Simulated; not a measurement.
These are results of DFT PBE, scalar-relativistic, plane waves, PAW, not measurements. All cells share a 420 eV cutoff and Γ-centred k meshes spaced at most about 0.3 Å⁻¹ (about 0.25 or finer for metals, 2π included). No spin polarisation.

These are static total energies at zero pressure.

Compare these two cells of In₂P, each relaxed at this level.

A.

```
In P
1.0
    -4.32952    4.32952    2.08817
     4.32952   -4.32952    2.08817
     4.32952    4.32952   -2.08817
In P
4 2
Direct
  0.37500 0.62500 0.75000
  0.37500 0.12500 0.75000
  0.37500 0.62500 0.25000
  0.87500 0.62500 0.25000
  0.00000 0.00000 0.00000
  0.75000 0.25000 0.50000
```

B.

```
In P
1.0
     7.07677    0.00000    0.00000
    -3.53839    6.12866    0.00000
     0.00000    0.00000    6.96292
In P
6 3
Direct
  0.36029 0.26405 0.31453
  0.73595 0.09624 0.64786
  0.90376 0.63971 0.98119
  0.26405 0.36029 0.68547
  0.09624 0.73595 0.35214
  0.63971 0.90376 0.01881
  0.51745 0.00000 0.33333
  0.00000 0.51745 0.66667
  0.48256 0.48256 0.00000
```

Question: Which would you expect to be lower, and how large is the difference?

Answer: B is lower, by 17 meV/atom. A has space group I4_1/amd (No. 141), 26.1 Å³/atom and no gap on its mesh; B has space group P3_121 (No. 152), 33.6 Å³/atom and no gap. The lower one is the more open, so pressure narrows the difference. Even the lower one lies +0.20 eV/atom against the reference forms of the elements (uncorrected), so neither is stable at this level. In A, In has 2 P at 2.67 Å, 4 In at 3.23 Å and 2 P at 3.39 Å; around P lie 4 In at 2.67 Å and 4 In at 3.39 Å. In B, In is surrounded by 2 P at 2.57–2.61 Å, 1 In at 2.84 Å and 1 In at 3.25 Å; around P lie 4 In at 2.57–2.61 Å. Both come from invented guesses.

For metals, differences of a few meV/atom aren't resolved. In P3_121 an odd number of electrons in the primitive cell allows no gap without spin; a larger cell or a magnetic state could open one. Cells relaxed within their symmetry can be saddle points.

The small preference for B probably reflects a trade of packing for stronger directional bonds. Its In–P contacts of 2.57–2.61 Å are close to those of a normal covalent bond, and the In–In contact at 2.84 Å is short enough for a localised two-centre bond. In A the nearest In–P distance is stretched to 2.67 Å, the contacts at 3.39 Å are at most weak, and no comparably short In–In pair appears, so the denser packing gains little.

Electron counting points the same way. With phosphorus as phosphide, indium keeps more electrons than in InP. An In–In bond can take up a pair of them, but an odd electron per formula unit remains, which leaves B's primitive cell without a closed-shell count and probably contributes to its poor energy; a larger cell with inequivalent indium sites could still reach one.

The positive energy against the elements fits the absence of In₂P among the established indium phosphides. Because InP forms exothermically, decomposition into InP and indium metal should be more favourable still, so the ordering ranks two unfavourable candidates rather than identifying a likely ground-state structure.
